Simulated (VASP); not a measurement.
# LaN in VASP: a LDA single point

Aim: gap, levels, forces and stress of zincblende LaN, strained and with displaced atoms at fixed geometry. Runs: LDA. The results are then set beside those of the unnamed code for the same cell. This is a trial cell built on a prototype, not taken from a measured structure, and it needn't be the compound's ground state.

Program: VASP 6.6.1. PAW datasets, plane waves. Values at 0 K without nuclear motion; spin polarisation is off, and the phase may be a hypothetical one.

## 1. The cell

The symmetry is P1 (No. 1, triclinic); a = 3.875 Å, b = 3.914 Å, c = 4.020 Å, α = 91.5°, β = 118.8°, γ = 117.6° in the conventional setting, 22.43 Å³ an atom. Near La stand 4 N at 2.29–2.55 Å; near N stand 4 La at 2.29–2.55 Å.

As a file:

```cif
data_structure
_symmetry_space_group_name_H-M 'P 1'
_symmetry_Int_Tables_number 1
_cell_length_a 3.8755
_cell_length_b 4.0228
_cell_length_c 3.9144
_cell_angle_alpha 61.784
_cell_angle_beta 62.389
_cell_angle_gamma 61.150
_cell_volume 44.86
loop_
_atom_site_label
_atom_site_type_symbol
_atom_site_fract_x
_atom_site_fract_y
_atom_site_fract_z
_atom_site_occupancy
La1 La 0.02890 0.98150 0.96140 1
N1 N 0.24300 0.23750 0.26530 1
```

## 2. LDA

File INCAR:

```
ENCUT = 520.000000
SIGMA = 0.020000
EDIFF = 1.00e-07
GGA = CA
PREC = Accurate
IBRION = -1
ISIF = 2
ISMEAR = -1
NBANDS = 15
NELM = 120
NSW = 0
LASPH = .TRUE.
LCHARG = .FALSE.
LWAVE = .FALSE.
LREAL = .FALSE.
```

File KPOINTS:

```
KPOINTS created by Atomic Simulation Environment
0
Gamma
6 6 6
0 0 0
```

File POSCAR:

```
La N
 1.0000000000000000
    -0.0420000000000000    2.6960000000000002    2.7837000000000001
     2.8370000000000002   -0.1083000000000000    2.8500000000000001
     2.8045000000000000    2.7296999999999998   -0.0757000000000000
 La  N
   1   1
Cartesian
  5.4795480000000003  2.5959515299999998  2.8049459500000000
  1.4076153499999999  1.3535961599999999  1.3332308900000001
```

Potentials: the recommended LDA PAW datasets, 16 valence electrons in the neutral cell.

Started as:

```sh
mpirun -np 1 vasp_std
```

Standard output, without the iteration lines:

```text
POSCAR found type information on POSCAR LaN
 POSCAR found :  2 types and       2 ions
 LDA part: xc-table for (Slater(with rela. corr.)+CA(PZ))
 , standard interpolation
 POSCAR, INCAR and KPOINTS ok, starting setup
 FFT: planning ... GRIDC
 FFT: planning ... GRID_SOFT
 FFT: planning ... GRID
 WAVECAR not read
 entering main loop
```

OSZICAR:

```text
N       E                     dE             d eps       ncg     rms          rms(c)
DAV:   1     0.135619110074E+03    0.13562E+03   -0.59665E+03  3432   0.151E+03
DAV:   2     0.479225096215E+00   -0.13514E+03   -0.11770E+03  4232   0.220E+02
DAV:   3    -0.200950936092E+02   -0.20574E+02   -0.19703E+02  4813   0.115E+02
DAV:   4    -0.207933754895E+02   -0.69828E+00   -0.69395E+00  5641   0.186E+01
DAV:   5    -0.208346751477E+02   -0.41300E-01   -0.41294E-01  4729   0.424E+00    0.105E+01
DAV:   6    -0.176811107992E+02    0.31536E+01   -0.34408E+01  5817   0.316E+01    0.616E+00
DAV:   7    -0.171965612277E+02    0.48455E+00   -0.34692E+00  5920   0.146E+01    0.246E+00
DAV:   8    -0.171296371113E+02    0.66924E-01   -0.27206E-01  5824   0.412E+00    0.638E-01
DAV:   9    -0.171265998073E+02    0.30373E-02   -0.26554E-02  6333   0.137E+00    0.318E-01
DAV:  10    -0.171267987533E+02   -0.19895E-03   -0.29632E-03  6054   0.481E-01    0.733E-02
DAV:  11    -0.171267837321E+02    0.15021E-04   -0.61845E-04  5937   0.155E-01    0.455E-02
DAV:  12    -0.171267703651E+02    0.13367E-04   -0.66498E-05  5633   0.661E-02    0.841E-03
DAV:  13    -0.171267706403E+02   -0.27521E-06   -0.37474E-06  5366   0.158E-02    0.507E-03
DAV:  14    -0.171267705477E+02    0.92541E-07   -0.10180E-06  5644   0.591E-03    0.102E-03
DAV:  15    -0.171267705226E+02    0.25117E-07   -0.20810E-07  3264   0.276E-03
   1 F= -.17126771E+02 E0= -.17126771E+02  d E =-.552853E-12
```

OUTCAR, selected sections:

```text
k-points           NKPTS =    112   k-points in BZ     NKDIM =    112   number of bands    NBANDS=     15

   NELECT =      16.0000    total number of electrons

   dimension x,y,z NGX =    30 NGY =   30 NGZ =   30
   dimension x,y,z NGXF=    60 NGYF=   60 NGZF=   60

  energy-cutoff  :      520.00
  volume of cell :       44.86
      direct lattice vectors                 reciprocal lattice vectors
    -0.042000000  2.696000000  2.783700000    -0.173249544  0.182972433  0.179412235
     2.837000000 -0.108300000  2.850000000     0.173947460 -0.173968731  0.171112366
     2.804500000  2.729700000 -0.075700000     0.178011972  0.178724954 -0.170408439

 k-points in reciprocal lattice and weights: KPOINTS created by Atomic Simulation Env
   0.00000000  0.00000000  0.00000000       0.005
   0.16666667  0.00000000 -0.00000000       0.009
   0.33333333  0.00000000 -0.00000000       0.009
   0.50000000 -0.00000000 -0.00000000       0.005
   0.00000000  0.16666667 -0.00000000       0.009
   0.16666667  0.16666667 -0.00000000       0.009
   0.33333333  0.16666667  0.00000000       0.009
   0.50000000  0.16666667 -0.00000000       0.009
[... 104 more k-points ...]

 E-fermi :   6.1444

 k-point     1 :       0.0000    0.0000    0.0000
  band No.  band energies     occupation
      1     -25.1560      2.00000
      2      -8.6811      2.00000
      3      -8.5517      2.00000
      4      -8.5084      2.00000
      5      -5.6658      2.00000
      6       3.6221      2.00000
      7       3.7421      2.00000
      8       3.9492      2.00000
      9       6.6238      0.00000
     10       9.2059      0.00000
     11       9.2234      0.00000
     12       9.3327      0.00000
     13       9.7775      0.00000
     14       9.7950      0.00000
     15       9.8209      0.00000

 k-point     2 :       0.1667    0.0000   -0.0000
  band No.  band energies     occupation
      1     -25.1233      2.00000
      2      -9.0448      2.00000
      3      -8.6824      2.00000
      4      -8.5783      2.00000
      5      -5.3308      2.00000
      6       3.7356      2.00000
      7       3.7743      2.00000
      8       4.0114      2.00000
      9       7.4468      0.00000
     10       9.1027      0.00000
     11       9.1602      0.00000
     12       9.3005      0.00000
     13       9.6526      0.00000
     14       9.7159      0.00000
     15       9.8174      0.00000

 k-point     3 :       0.3333    0.0000   -0.0000
  band No.  band energies     occupation
      1     -25.0568      2.00000
      2      -9.7684      2.00000
      3      -8.7632      2.00000
      4      -8.6669      2.00000
      5      -4.9484      2.00000
      6       3.9076      2.00000
      7       4.1157      2.00000
      8       4.4340      2.00000
      9       8.1237      0.00000
     10       9.0473      0.00000
     11       9.2221      0.00000
     12       9.3178      0.00000
     13       9.6441      0.00000
     14       9.6646      0.00000
     15       9.8239      0.00000

 k-point     4 :       0.5000   -0.0000   -0.0000
  band No.  band energies     occupation
      1     -25.0230      2.00000
      2     -10.0720      2.00000
      3      -8.8006      2.00000
      4      -8.7092      2.00000
      5      -4.8415      2.00000
      6       3.9330      2.00000
      7       4.3491      2.00000
      8       4.8678      2.00000
      9       8.1495      0.00000
     10       9.1169      0.00000
     11       9.2698      0.00000
     12       9.3019      0.00000
     13       9.6671      0.00000
     14       9.6754      0.00000
     15       9.8268      0.00000

 k-point     5 :       0.0000    0.1667   -0.0000
  band No.  band energies     occupation
      1     -25.1279      2.00000
      2      -9.1278      2.00000
      3      -8.6543      2.00000
      4      -8.5396      2.00000
      5      -5.2339      2.00000
      6       3.5977      2.00000
      7       3.9500      2.00000
      8       4.0445      2.00000
      9       7.3191      0.00000
     10       9.1112      0.00000
     11       9.1728      0.00000
     12       9.3058      0.00000
     13       9.6890      0.00000
     14       9.7292      0.00000
     15       9.8166      0.00000

 k-point     6 :       0.1667    0.1667   -0.0000
  band No.  band energies     occupation
      1     -25.1137      2.00000
      2      -9.2151      2.00000
      3      -8.6778      2.00000
      4      -8.6535      2.00000
      5      -5.0860      2.00000
      6       3.3832      2.00000
      7       4.1388      2.00000
      8       4.1951      2.00000
      9       7.5606      0.00000
     10       8.5814      0.00000
     11       9.3270      0.00000
     12       9.4053      0.00000
     13       9.5852      0.00000
     14       9.8260      0.00000
     15       9.8334      0.00000

 k-point     7 :       0.3333    0.1667    0.0000
  band No.  band energies     occupation
      1     -25.0567      2.00000
      2      -9.7332      2.00000
      3      -8.8371      2.00000
      4      -8.7359      2.00000
      5      -4.7390      2.00000
      6       3.4684      2.00000
      7       4.4348      2.00000
      8       4.5202      2.00000
      9       8.0768      0.00000
     10       8.5978      0.00000
     11       9.3435      0.00000
     12       9.4077      0.00000
     13       9.5616      0.00000
     14       9.7443      0.00000
     15       9.8455      0.00000

 k-point     8 :       0.5000    0.1667   -0.0000
  band No.  band energies     occupation
      1     -25.0133      2.00000
      2     -10.0499      2.00000
      3      -8.9818      2.00000
      4      -8.7983      2.00000
      5      -4.5644      2.00000
      6       3.8118      2.00000
      7       4.5696      2.00000
      8       4.8554      2.00000
      9       8.1704      0.00000
     10       8.9623      0.00000
     11       9.2855      0.00000
     12       9.3697      0.00000
     13       9.6291      0.00000
     14       9.6917      0.00000
     15       9.8513      0.00000

 k-point     9 :      -0.3333    0.1667    0.0000
  band No.  band energies     occupation
      1     -25.0280      2.00000
      2      -9.8951      2.00000
      3      -9.0454      2.00000
      4      -8.7423      2.00000
      5      -4.6115      2.00000
      6       3.9530      2.00000
      7       4.2583      2.00000
      8       4.7723      2.00000
      9       8.2463      0.00000
     10       9.1340      0.00000
     11       9.2563      0.00000
     12       9.3161      0.00000
     13       9.6075      0.00000
     14       9.6829      0.00000
     15       9.8483      0.00000

 k-point    10 :      -0.1667    0.1667    0.0000
  band No.  band energies     occupation
      1     -25.0856      2.00000
      2      -9.4431      2.00000
      3      -8.8771      2.00000
      4      -8.6352      2.00000
      5      -4.9109      2.00000
      6       3.6381      2.00000
      7       4.0884      2.00000
      8       4.3286      2.00000
      9       8.0568      0.00000
     10       8.9965      0.00000
     11       9.0999      0.00000
     12       9.4192      0.00000
     13       9.5589      0.00000
     14       9.7243      0.00000
     15       9.8305      0.00000

 k-point    11 :       0.0000    0.3333   -0.0000
  band No.  band energies     occupation
      1     -25.0708      2.00000
      2      -9.8713      2.00000
      3      -8.7382      2.00000
      4      -8.6026      2.00000
      5      -4.6950      2.00000
      6       4.0099      2.00000
      7       4.1744      2.00000
      8       4.4236      2.00000
      9       7.9983      0.00000
     10       9.0212      0.00000
     11       9.1949      0.00000
     12       9.2818      0.00000
     13       9.6515      0.00000
     14       9.6755      0.00000
     15       9.8215      0.00000

 k-point    12 :       0.1667    0.3333   -0.0000
  band No.  band energies     occupation
      1     -25.0660      2.00000
      2      -9.7904      2.00000
      3      -8.7921      2.00000
      4      -8.7367      2.00000
      5      -4.5716      2.00000
      6       3.5340      2.00000
      7       4.4903      2.00000
      8       4.5975      2.00000
      9       7.9261      0.00000
     10       8.5441      0.00000
     11       9.3292      0.00000
     12       9.4072      0.00000
     13       9.5700      0.00000
     14       9.7548      0.00000
     15       9.8489      0.00000

[... the tables of k-points 13 to 112 left out ...]

  Total       -1.8055404     -1.4069701     -1.5841847      0.4234226      0.1129487     -0.1360097
  in kB      -64.4893513    -50.2534255    -56.5830844     15.1235893      4.0342433     -4.8579223
  external PRESSURE =     -57.1086204 kB  Pullay stress =       0.0000000 kB

 POSITION                                       TOTAL-FORCE (eV/Angst)
 -----------------------------------------------------------------------------------
      5.47955      2.59595      2.80495         0.701087      0.308170     -0.497831
      1.40762      1.35360      1.33323        -0.701087     -0.308170      0.497831
 -----------------------------------------------------------------------------------
    total drift:                                0.000038     -0.000072     -0.000221

  FREE ENERGIE OF THE ION-ELECTRON SYSTEM (eV)
  ---------------------------------------------------
  free  energy   TOTEN  =       -17.1267705226 eV

  energy  without entropy=      -17.1267705226  energy(sigma->0) =      -17.12677052
```

Hardware: 1 MPI rank of Intel Xeon Platinum 8488C, shared host.

The LDA gap is 0.95 eV and indirect ((0.00, 0.50, 0.50) to Γ) among the points of the k mesh, with 1.87 eV as the least direct one. Pressure: -5.71 GPa, and the largest force is 0.913 eV/Å, on atom 1 (La).

## 3. Results

| level | gap (eV) | pressure (GPa) | largest force (eV/Å) | unnamed code: gap (eV) | unnamed code: pressure (GPa) | unnamed code: force (eV/Å) |
| --- | --- | --- | --- | --- | --- | --- |
| LDA | 0.95* | -5.71 | 0.913 | 0.93 | -5.68 | 0.917 |

A star marks a gap among the mesh's points alone.

**Reading.** Spin-orbit coupling is left out, though the cell holds La (Z = 57); in an element this heavy it can shift bands and gaps by tenths of an eV. Forces up to 0.91 eV/Å (LDA) show atoms off their equilibrium places at that level. Each program uses its own PAW datasets and cutoff. LDA means the Perdew–Zunger form in VASP and the Perdew–Wang form in the unnamed code.

The LDA single point behind this (2 atoms in its input) took 1.9 min of wall time on one MPI rank of Intel Xeon Platinum 8488C. The machine was shared with other jobs, which can slow a run.
